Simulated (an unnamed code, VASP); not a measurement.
## Ga27TeN26 (Te_N) in two plane-wave programs

Aim: how closely do two programs agree when they are given the same cell, functional and k mesh? The cell is taken from a series of runs on this material, whose earlier steps may have relaxed, scaled, displaced or heated it; both programs get it as it stands.

Method: plane waves, with VASP 6.6.1 beside it; r2SCAN, in the unnamed code.

## (1) The starting structure

The cell holds 54 atoms: 27 Ga, 26 N and 1 Te. Its edges and angles: a = 9.542 Å, b = 9.542 Å, c = 9.542 Å, α = 60.0°, β = 60.0°, γ = 60.0°. It derives from GaN (GaN (F-43m)). Nearest the centre at fractional (0.417, 0.417, 0.417): Te54 at 0.20 Å, Ga23 at 2.32 Å, Ga15 at 2.32 Å, Ga17 at 2.33 Å, Ga14 at 2.70 Å, N46 at 3.23 Å, N39 at 3.23 Å, N48 at 3.24 Å.

Structure file:

```
Ga N Te
1.0
     0.00000    6.74729    6.74729
     6.74729    0.00000    6.74729
     6.74729    6.74729    0.00000
Ga N Te
27 26 1
Direct
  0.99934 0.00046 0.99946
  0.99880 0.00001 0.33354
  0.99894 0.00009 0.66728
  0.99883 0.33458 0.99894
  0.01167 0.32993 0.32894
  0.99786 0.33523 0.66763
  0.99895 0.66827 0.99910
  0.99788 0.66868 0.33419
  0.99925 0.66810 0.66707
  0.33342 0.99997 0.99892
  0.32870 0.01315 0.32883
  0.33404 0.99903 0.66766
  0.32874 0.32986 0.01195
  0.30097 0.30204 0.30096
  0.31852 0.31970 0.71469
  0.33405 0.66870 0.99800
  0.31851 0.71574 0.31875
  0.33310 0.66835 0.66732
  0.66714 0.00007 0.99907
  0.66756 0.99901 0.33419
  0.66690 0.00048 0.66702
  0.66755 0.33521 0.99797
  0.71456 0.31974 0.31863
  0.66712 0.33429 0.66733
  0.66689 0.66810 0.99942
  0.66711 0.66839 0.33327
  0.66602 0.66723 0.66619
  0.08273 0.08388 0.08286
  0.07679 0.07799 0.42190
  0.08315 0.08431 0.74978
  0.07680 0.42289 0.07700
  0.06541 0.42658 0.42552
  0.07655 0.41812 0.75558
  0.08315 0.75080 0.08329
  0.07653 0.75665 0.41709
  0.08349 0.75079 0.74980
  0.42179 0.07793 0.07690
  0.42555 0.06648 0.42565
  0.41692 0.07775 0.75560
  0.42549 0.42666 0.06540
  0.41654 0.41776 0.75844
  0.41691 0.75663 0.07673
  0.41654 0.75956 0.41672
  0.41601 0.75109 0.75007
  0.74966 0.08430 0.08328
  0.75547 0.07776 0.41706
  0.74964 0.08466 0.74977
  0.75548 0.41811 0.07666
  0.75823 0.41777 0.41674
  0.74994 0.41720 0.75002
  0.74965 0.75077 0.08365
  0.74996 0.75107 0.41615
  0.74965 0.75086 0.74981
  0.40775 0.40894 0.40789
```

## (2) the unnamed code: single point, r2SCAN

The unnamed code runs on its PAW soft_1 files.

A single point takes one fixed geometry, so differences don't come from the geometry; what else differs is listed under the comparison.

File input.yaml:

```yaml
crystal:
  checkpoint: "../qm1.relax.run"
  host: checkpoint
basis:
  ecutwfc: 500
  xc_grid: 2
hamiltonian:
  xc: r2scan
  pseudopotentials: { kind: paw, paw: { folder: soft_1 } }
kpoints:
  mp_grid: { grid: [2, 2, 2], shift: [0.5, 0.5, 0.5] }
scf:
  occupations: { method: fixed }
  max_iter: 100
output:
  forces: true
  eigenvalues: true
  charged_corrections: { defect_position: [0.416667, 0.416667, 0.416667] }
checkpoint:
  read: "../qm1.relax.run"
  write: "../qm1.point_neutral.run"
  compress: false
  write_wavefunctions: false
  write_every: 100000
magnetization:
  spin_polarized: true
  initial_magnetization: 1
  spin_locking: { lock_magnetization: hard }
```

The run is started by

```bash
dft run input.yaml --threads 4 --pin off --max-ram 15073MiB --backend cpu --events-out ev --progress --plain --runs-dir out
```

Numbers of over 12 decimals in the logs are rounded to 6 here.

What it wrote:

```text
Warning: This run holds its total moment fixed (magnetization.spin_locking.lock_magnetization: hard) and mixes its density by anderson or broyden (scf.mixing.algorithm, typed or taken by auto). Slabs with a fixed moment have converged under broyden above another state at the same moment, at the default mixing steps and at smaller ones, and under scf.lower_state_search: standard, light or off a state that such a mixer [...]
checkpoint.read: the saved state was converged at a total charge of -1 e, and this run's is 0 e: a saved density that it takes is scaled to its electron count
crystal.checkpoint: the structure is that of <dir>, a `relax` run, at its step 13: its result, under r2scan at a charge of -1 e; 54 atoms read, 0 with a starting moment; this deck's charge is 0 e; crystal.structure_sha256 for this input is
Engine: dft, aarch64-unknown-linux-gnu
Pseudopotentials: kind: paw
Pseudopotential: Ga, paw, valence charge 13, recommended cutoff 500 eV (meta_gga), soft_1/Ga.paw
Pseudopotential: N, paw, valence charge 5, recommended cutoff 500 eV (meta_gga), soft_1/N.paw
Pseudopotential: Te, paw, valence charge 16, recommended cutoff 500 eV (meta_gga), soft_1/Te.paw
Functional definition: r2SCAN
  parameter k0 = 0.174
  parameter k1 = 0.065
  parameter a1 = 4.9479
  exchange = r2scan_x(k0 = k0, k1 = k1, a1 = a1)
  correlation = r2scan_c
Crystal: 54 atoms, lattice volume = 614.353 Å³
Basis set: ecut = 500 eV, 15593 PW (Γ), exchange–correlation on 144×144×144 points (8 copies of the dense FFT grid, shifted against one another)
Bands: 303, of which v1, the nominal top of the filled ones, is band 249 counted from 1 (248 counted from 0)
Symmetry: 1 space group operations
Space group: P1 (ITA 1), of the structure as read, at distance tolerance 8.5e-5 Å
Magnetic group: BNS 1.1 (UNI 1), of the structure as read, at distance tolerance 8.5e-5 Å
k-points: 4 of 8 (time reversal used)
Non-local potential: Ga, projectors of the file, l = 0: 2, l = 1: 2, l = 2: 3, l = 3: 1
Non-local potential: N, projectors of the file, l = 0: 2, l = 1: 2, l = 2: 1
Non-local potential: Te, projectors of the file, l = 0: 2, l = 1: 2, l = 2: 2, l = 3: 1
PAW form: soft (Blöchl's): semilocal exchange-correlation on the pseudo side does not see the compensation charge
PAW frozen core: Ga, regenerated for the run's functional (the file was generated under x = pbe(κ = 0.804, μ = 0.219515), c = pbe(β = 0.066725))
PAW frozen core: N, regenerated for the run's functional (the file was generated under x = pbe(κ = 0.804, μ = 0.219515), c = pbe(β = 0.066725))
PAW frozen core: Te, regenerated for the run's functional (the file was generated under x = pbe(κ = 0.804, μ = 0.219515), c = pbe(β = 0.066725))
PAW one-centre angular grid: Ga, 590 points (default); XC on 160 Gauss nodes
PAW one-centre angular grid: N, 302 points (default); XC on 160 Gauss nodes
PAW one-centre angular grid: Te, 590 points (default); XC on 160 Gauss nodes
Initial density: read from a saved state, or passed on in memory by an earlier SCF of this step, an earlier step, the calling program or the single point that the run made first
Starting moments: Σ|m| = 1 μB on 54 of 54 sites; this step starts from the density that it was given
Initial wavefunctions: those read from a saved state, or passed on in memory by an earlier step or the calling program
Functional: x = r2scan, c = r2scan; τ floored in thin density (d = 2e-4 eV/Å³)
iter 1 solved again at ethr=1.99e-4 eV; its pass at ethr=3.10e-3 eV (dr2=9.90e-1 eV) is discarded
SCF iter   1: F=—  HF=-119364.422994 eV  |F-HF|=—  |Δ(HF+E_count)|=         —  Δρ=7.74e-3 (↑4.84e-3 ↓7.74e-3)  dr2=9.73e-1  dr2_τ=3.66e-3  dr2_m=6.41e-2  M=1.000 μB ∫|m|=1.002 μB  β_m=0.30  ethr=1.99e-4  ⟨swp⟩=1.0  Hψ=6744  notcnv=0  defer=394
preconditioner: auto → Resta (q_TF=auto, 2.634 Å⁻¹)  ε∞=4.5  [insulator: Δε(μ)=0.402 eV  Ē_g=17.657 eV  n_scr=168 (ndim 8)  ℏωp=33.1 eV  f_vac=0.001  ε∞_Penn≈4.5]
spin=Collinear: Resta preconditioning applied to the charge; magnetization (m = ρ↑ − ρ↓) channel mixes plain (no charge-response kernel on spin).
SCF iter   2: F=—  HF=-119364.295798 eV  |F-HF|=—  |Δ(HF+E_count)|=   1.27e-1  Δρ=5.34e-3 (↑3.06e-3 ↓5.34e-3)  dr2=3.61e-1  dr2_τ=7.66e-4  dr2_m=4.46e-2  M=1.000 μB ∫|m|=1.012 μB  β_m=0.78  ethr=1.96e-4  ⟨swp⟩=2.0  Hψ=2057  notcnv=0  defer=419  κ⁻¹=1.0e0(r=1)
[...]
k-point 1 ↑: bands = [... 245 lower, 9.5755, 10.1980, 10.2336, 11.9787, 13.8364, 14.0599, 14.5647, 14.7814, ... 50 higher]
  k-point 2 ↑: bands = [... 245 lower, 9.5755, 10.1977, 10.2338, 11.9787, 13.8360, 14.0605, 14.5648, 14.7805, ... 50 higher]
  k-point 3 ↓: bands = [... 245 lower, 9.5910, 10.2207, 10.2909, 12.9672, 13.8807, 14.1097, 14.6053, 14.8039, ... 50 higher]
```

The job ended after 4.3 min (4 threads of Arm Neoverse V1, shared host; peak memory 5.1 GiB).

## (3) VASP: single point, r2SCAN

The same cell, functional and mesh now go to VASP, with its own data sets.

Lines of VASP's logs that name or quote its potential files are left out.

File INCAR:

```
SYSTEM = Ga27TeN26
PREC = Accurate
ENCUT = 580
EDIFF = 1E-06
NELM = 200
ISMEAR = 0
SIGMA = 0.01
LREAL = Auto
ALGO = Normal
METAGGA = R2SCAN
LASPH = .TRUE.
NBANDS = 282
ISPIN = 2
MAGMOM = 0 0 0 0 0.01 0 0 0 -0 0 0.01 0 0.01 0.06 0 0 0 0 0 0 -0 0 0 0 -0 0 -0 0 0.05 -0 0.05 0.08 0 -0 0 0 0.05 0.08 0 0.08 -0 0 -0 0.01 -0 0 0 0 -0 0.01 0 0.01 0 -0
LORBIT = 11
LWAVE = .FALSE.
LCHARG = .FALSE.
ISIF = 2
ISYM = 0
NUPDOWN = 1
GGA_COMPAT = .FALSE.
LMIXTAU = .TRUE.
```

File POSCAR:

```
Ga27TeN26
1.0
    0.0000000000      6.7472908298      6.7472908298
    6.7472908298      0.0000000000      6.7472908298
    6.7472908298      6.7472908298      0.0000000000
Ga N Te
27 26 1
Direct
    0.9993422242      0.0004624019      0.9994564142
    0.9988011916      0.0000085988      0.3335380709
    0.9989354484      0.0000851768      0.6672827779
    0.9988344720      0.3345845394      0.9989384077
    0.0116702349      0.3299338729      0.3289426566
    0.9978616481      0.3352324475      0.6676262425
    0.9989499809      0.6682662996      0.9990970211
    0.9978770974      0.6686756587      0.3341854052
    0.9992475665      0.6681030235      0.6670725284
    0.3334162584      0.9999726135      0.9989202790
    0.3287002768      0.0131473842      0.3288262158
    0.3340440207      0.9990304974      0.6676566456
    0.3287355367      0.3298590296      0.0119531362
    0.3009741104      0.3020423562      0.3009642314
    0.3185217544      0.3196959285      0.7146903666
    0.3340466552      0.6687010133      0.9980033710
    0.3185085321      0.7157409667      0.3187473821
    0.3330955995      0.6683544882      0.6673202565
    0.6671448003      0.0000675463      0.9990749791
    0.6675615970      0.9990142012      0.3341884573
    0.6668954600      0.0004750039      0.6670241331
    0.6675477033      0.3352086673      0.9979717823
    0.7145564928      0.3197429699      0.3186273003
    0.6671196854      0.3342878602      0.6673314973
    0.6668930038      0.6681016652      0.9994156397
    0.6671104061      0.6683895263      0.3332668068
    0.6660210771      0.6672349607      0.6661870360
    0.0827293998      0.0838845507      0.0828602949
    0.0767894842      0.0779895524      0.4219036932
    0.0831473162      0.0843078331      0.7497800579
    0.0768010454      0.4228856568      0.0770033867
    0.0654094159      0.4265786726      0.4255246597
    0.0765454242      0.4181195161      0.7555838847
    0.0831536907      0.7507971418      0.0832855160
    0.0765299406      0.7566538313      0.4170873745
    0.0834911712      0.7507895356      0.7498003210
    0.4217900565      0.0779327150      0.0768961205
    0.4255468400      0.0664798156      0.4256499782
    0.4169170998      0.0777450119      0.7555964597
    0.4254906874      0.4266587839      0.0654044839
    0.4165379664      0.4177558387      0.7584417727
    0.4169134799      0.7566301950      0.0767285422
    0.4165424298      0.7595561787      0.4167214280
    0.4160057465      0.7510888565      0.7500732807
    0.7496567354      0.0842958294      0.0832756224
    0.7554744042      0.0777573914      0.4170615359
    0.7496378124      0.0846645602      0.7497709440
    0.7554753081      0.4181113672      0.0766626487
    0.7582290834      0.4177711649      0.4167374029
    0.7499352889      0.4171951612      0.7500198284
    0.7496496087      0.7507742282      0.0836533037
    0.7499550534      0.7510708974      0.4161498273
    0.7496535417      0.7508644247      0.7498144259
    0.4077496580      0.4089387966      0.4078920355
```

File KPOINTS:

```
Points of the shifted mesh
8
Reciprocal
 0.2500000000  0.2500000000  0.2500000000 1
 0.2500000000  0.2500000000  0.7500000000 1
 0.2500000000  0.7500000000  0.2500000000 1
 0.2500000000  0.7500000000  0.7500000000 1
 0.7500000000  0.2500000000  0.2500000000 1
 0.7500000000  0.2500000000  0.7500000000 1
 0.7500000000  0.7500000000  0.2500000000 1
 0.7500000000  0.7500000000  0.7500000000 1
```

PAW data sets: Ga_d, N and Te (PBE family, release 64).

The run is started by

```bash
export OMP_NUM_THREADS=3
mpirun -np 1 vasp_std
```

What it wrote:

```text
[banner, memory and clock lines left out]
running    1 mpi-ranks, on    1 nodes
[...]
Offloading initialized ...    1 GPUs detected
[...]
|                                                                             |
|               ----> ADVICE to this user running VASP <----                  |
|                                                                             |
|     You enforced a specific xc type in the INCAR file but a different       |
|     [... a line on the potential file left out ...]
|     I HOPE YOU KNOW WHAT YOU ARE DOING!                                     |
|                                                                             |

 LDA part: xc-table for (None), standard interpolation
 POSCAR, INCAR and KPOINTS ok, starting setup
[...]
entering main loop
       N       E                     dE             d eps       ncg     rms          rms(c)
DAV:   1     0.974518719112E+04    0.97452E+04   -0.18802E+05  9312   0.354E+03
DAV:   2     0.198400271061E+04   -0.77612E+04   -0.74019E+04  9024   0.104E+03
DAV:   3    -0.325372725612E+03   -0.23094E+04   -0.21848E+04 10536   0.358E+02
DAV:   4    -0.682007196445E+03   -0.35663E+03   -0.34462E+03  9752   0.138E+02
[...]
DAV:  19    -0.599537426797E+03    0.13626E-04   -0.11824E-04 12720   0.226E-01    0.192E-02
DAV:  20    -0.599537424534E+03    0.22630E-05   -0.34868E-05 10528   0.315E-02    0.230E-02
DAV:  21    -0.599537423668E+03    0.86545E-06   -0.55518E-06  9336   0.143E-02
   1 F= -.59953742E+03 E0= -.59953742E+03  d E =-.215204E-39  mag=     1.0000
```

From OUTCAR (step 3):

```text
  FREE ENERGIE OF THE ION-ELECTRON SYSTEM (eV)
  ---------------------------------------------------
  free  energy   TOTEN  =      -599.5374236682 eV

  energy  without entropy=     -599.5374236682  energy(sigma->0) =     -599.53742367

 magnetization (x)
# of ion       s       p       d       tot
------------------------------------------
    1        0.000  -0.000   0.000   0.000
    2        0.001   0.003   0.002   0.005
    3        0.001   0.002   0.001   0.004
    4        0.001   0.003   0.002   0.005
    5       -0.002   0.005   0.016   0.019
    6        0.001   0.004   0.002   0.007
    7        0.001   0.002   0.001   0.004
    8        0.001   0.004   0.002   0.007
    9       -0.000  -0.000   0.000  -0.000
   10        0.001   0.003   0.002   0.005
   11       -0.002   0.005   0.016   0.020
   12        0.001   0.004   0.002   0.007
   13       -0.002   0.005   0.016   0.019
[...]
--------------------------------------------------
tot          0.146   0.489   0.098   0.733

[... 1 further part left out ...]
```

The run ends at a pressure of 9.41 GPa, with forces up to 1.9 eV/Å.

## (4) Comparison

Known differences besides the potentials themselves: VASP starts from the moments at which the unnamed code ended; VASP keeps PBE cores, the unnamed code makes them for the functional; fixed occupations in the unnamed code, narrow Gaussian smearing in VASP; the data sets hold 497 valence electrons in the unnamed code (on its PAW soft_1 files) and 487 in VASP; the cutoff is 500 eV in the unnamed code and 580 eV in VASP (PREC = Accurate, projectors in real space); site moments are counted in spheres of each program's own size. Total energies have different zeros and are not compared.

The two programs side by side:

```tsv
quantity	unnamed code	VASP	difference
total moment, fixed by the input (μB)	1.00	1.00	0.00
moment on Ga14 (μB)	0.06	0.18	-0.12
moment on N32 (μB)	0.08	0.08	0.00
moment on N38 (μB)	0.08	0.08	0.00
moment on N40 (μB)	0.08	0.08	0.00
moment on N29 (μB)	0.05	0.05	0.00
moment on N37 (μB)	0.05	0.05	0.00
moment on N31 (μB)	0.05	0.05	0.00
```

Forces on 10 of the 54 atoms, those with the largest forces and the largest differences (eV/Å; atoms numbered as in POSCAR):

```tsv
atom	unnamed code x, y, z	VASP x, y, z
Ga4	-0.191, -0.141, -0.193	-0.206, -0.117, -0.208
Ga5	0.642, -0.756, -0.756	0.629, -0.752, -0.756
Ga11	-0.768, 0.651, -0.767	-0.760, 0.639, -0.758
Ga13	-0.759, -0.760, 0.650	-0.759, -0.755, 0.637
Ga14	1.115, 1.109, 1.110	1.112, 1.106, 1.108
Ga15	-0.075, -0.078, 0.065	-0.094, -0.100, 0.078
Ga23	0.064, -0.077, -0.080	0.077, -0.100, -0.099
N32	-1.061, -0.078, -0.080	-1.051, -0.067, -0.070
N38	-0.081, -1.076, -0.080	-0.071, -1.066, -0.070
N40	-0.081, -0.077, -1.071	-0.072, -0.066, -1.061
```

The forces differ by 11 meV/Å r.m.s., which is 3.4 % of the r.m.s. force of 0.314 eV/Å (both taken over all components). VASP's last cycles still show a density residual of 2e-03, so its state may not be settled. The two runs ended with unlike total or site moments, perhaps in different magnetic states; the other differences may follow from that, so they don't measure the programs' precision.

## (5) What came out

- difference in moment on Ga14 (single point, r2SCAN): -0.12 μB

What this shows: The difference in moment on Ga14 is -0.12 μB (single point, r2SCAN). The data sets hold unlike numbers of valence electrons (497 in the unnamed code and 487 in VASP), so part of the differences may come from the potentials. The runs of the single point, r2SCAN pair ended with unlike moments, so it says little about numerical agreement. What causes the difference of the single point, r2SCAN pair stays open here. How closely two codes agree says nothing of how well the functional describes the real material.

[Lines on the potential files, build, host, timing and source positions are cut from VASP's logs without a mark.]

[Logs are printed without paths, hosts, clocks, repeated set-up lines and the standing remarks that a program may print on its own settings, such as how far it seeks lower states.]

[Hosts, paths, dates, database ids (printed as entryN), source tags and the programs' standing remarks are cut or masked in the printed files.]

[VASP runs that did not converge can be left out without a line of their own.]
